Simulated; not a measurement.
# AlN: sound and stiffness along [100], [110] and [111]

Level of theory: DFT HSE06, scalar-relativistic, plane waves, PAW. Settings: 420 eV plane-wave cutoff, Γ-centred 8×8×8 mesh, fixed occupations. No spin polarisation.

The cell is fixed (symmetry leaves no force on the atoms) and stands under 0.1 GPa:
```
Al N
1.0
     0.00000    2.01480    2.01480
     2.01480    0.00000    2.01480
     2.01480    2.01480    0.00000
Al N
1 1
Cartesian
  0.0000 0.0000 0.0000
  2.0148 2.0148 2.0148
```

The cell is the ideal cubic rocksalt prototype; this isn't the usual structure of the compound.

With ions relaxed, on the cubic axes: C11 = 480.9, C12 = 182.5, C44 = 335.6 GPa. The density is 4.161 g/cm³.

Q: Is the crystal stable against strain, and how anisotropic is it?

A: Born's conditions hold: C11 + 2C12 = 845.9, C11 − C12 = 298.4 and C44 = 335.6 GPa are all positive. B = (C11 + 2C12)/3 = 282.0 GPa. The two shear moduli are C44 and C′ = (C11 − C12)/2 = 149.2 GPa, so Zener's ratio is A = C44/C′ = 2.25: the tetragonal shear C′ is the soft one, as in many fcc and bcc metals and zincblende crystals. The Cauchy pressure C12 − C44 is -153.1 GPa; it would vanish for pair forces between atoms on inversion centres at zero pressure, and a negative value is usual with directional bonding, though many-body forces give one in some ionic oxides too.

Q: Give the sound speeds along the three symmetry directions.

A: The Christoffel equation gives ρv² for each branch:
```csv
direction,branch,ρv²,GPa,v (m/s)
[100],L,C11,480.9,10751
[100],T (×2),C44,335.6,8980
[110],L,(C11 + C12 + 2C44)/2,667.2,12663
[110],"T, u ∥ [001]",C44,335.6,8980
[110],"T, u ∥ [1-10]",(C11 − C12)/2,149.2,5988
[111],L,(C11 + 2C12 + 4C44)/3,729.4,13240
[111],T (×2),(C11 − C12 + C44)/3,211.3,7127
```

Q: How does Young's modulus depend on direction?

A: Inverting gives S11 = 2.628, S12 = -0.723, S44 = 2.980 TPa⁻¹. Along a unit vector (l, m, n), 1/E = S11 − 2(S11 − S12 − S44/2)(l²m² + m²n² + n²l²), where the last bracket is 0, 1/4 and 1/3 for [100], [110] and [111]: E = 380, 589 and 721 GPa. With A > 1 the body diagonal is stiffest. For a film on (001), the biaxial modulus is C11 + C12 − 2C12²/C11 = 525 GPa and the normal strain is −2C12/C11 = -0.76 times the in-plane one.

Cost: 2 runs of about 1.7 core-minutes in all, on Intel Xeon 6975P-C (Granite Rapids) (shared hosts).